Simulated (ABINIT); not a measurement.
# PtS: single point with PBE

PtS:

```
CELL_PARAMETERS angstrom
0.00000 2.66755 2.66755
2.66755 0.00000 2.66755
2.66755 2.66755 0.00000
ATOMIC_POSITIONS crystal
Pt 0.50455 0.49182 0.49996
S 0.00457 0.00696 0.00029
```

The cell comes from a database or a generator and needn't be the stable form of this composition.

The cell isn't the ideal one: atoms moved at random, drawn with an rms of 0.05 Å.

```yaml
Program: ABINIT 10.8.3 (patched build)
Task: single point
Functional: PBE
Potentials_or_basis: JTH PAW PBE v2.0
Cutoff: 544 eV
k_mesh: 9 × 9 × 9
Occupations: fermi-dirac, width 0.05 eV
Spin: no spin polarisation
Fine-grid_cutoff: 1088.46 eV
```

| Quantity | Value |
| --- | --- |
| Pressure | -16.1 GPa |
| Largest force | 0.092 eV/Å |
| Band gap on the k mesh | none (metal or under the smearing width) |
| Valence electrons inside the program's atomic spheres | Pt 8.37; S 3.42 |

Forces on the atoms (eV/Å):
```
Pt   0.066  0.003  0.064
S   -0.066 -0.003 -0.064
```

Stress tensor (GPa, compression positive):
```
-16.03   0.00   0.01
  0.00 -16.17   0.00
  0.01   0.00 -16.04
```

Levels at points of the mesh, in eV from the Fermi level:
```csv
k point,band 5,band 6,band 7,band 8,band 9,band 10,band 11,band 12
"(0.00, 0.00, 0.00)",-2.64,-2.63,-1.72,-1.69,-1.68,0.92,10.77,10.95
```

It took 3.6 min on 1 thread of Arm Neoverse V1, with other jobs on the host, peak memory 0.29 GiB.

Spin-orbit coupling is left out, which matters for the levels of Pt.
